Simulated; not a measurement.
The cell below belongs to a search over invented structures; it isn't taken from experiment.

Input and command of a plane-wave DFT calculation:

```yaml
crystal:
  lattice:
    - [4.2329211589, -0.0109595621, -0.0055937288]
    - [-2.1259518386, 3.6652052524, -0.0246674241]
    - [-0.0190512397, -0.1080089039, 14.0741373253]
  atoms:
    - { symbol: Ca, position: [0.9908615619, 0.0637829663, 0.0189242321] }
    - { symbol: Ca, position: [-0.0039440732, -0.0046435249, 0.4987513707] }
    - { symbol: Al, position: [0.6203324015, 0.3216805471, 0.3078905342] }
    - { symbol: Al, position: [0.7150001601, 0.3517219606, 0.8105382551] }
    - { symbol: Al, position: [0.4390053103, 0.7383409321, 0.1857626585] }
    - { symbol: Al, position: [0.3466677038, 0.6223660773, 0.6826343866] }
    - { symbol: Ge, position: [0.6012248689, 0.2904535548, 0.1157392636] }
    - { symbol: Ge, position: [0.6892828692, 0.3780074375, 0.6351474494] }
    - { symbol: Ge, position: [0.3016725271, 0.6333762415, 0.3777384165] }
    - { symbol: Ge, position: [0.2998966704, 0.6049138077, 0.8668734332] }
basis:
  ecutwfc: 420
kpoints:
  mp_grid: { grid: [6, 6, 2] }
hamiltonian:
  xc: pbe
scf:
  occupations: { method: gaussian, width: 0.2 }
  lower_state_search: "off"
output:
  forces: true
  stress: true
  eigenvalues: true
relax:
  adjacent_minimum: "off"
  f_tol: 0.025
  max_steps: 60
  cell: { stress_tol: 0.25 }
```

```bash
dft run input.yaml --threads 1 --pin off --max-ram 2560MiB --backend cpu --events-out ev --progress --plain --runs-dir out
```

Processor: Intel(R) Xeon(R) 6975P-C (Granite Rapids), 1 thread, on a host shared with other jobs.

Problem. Estimate time, memory and problem size.

Solution. About 2.2 min, peak memory 0.72 GiB. It solves 54 bands at 40 k points (after reduction by symmetry) with about 4219 plane waves (on the last cell), in 47 SCF iterations over 6 ionic steps.
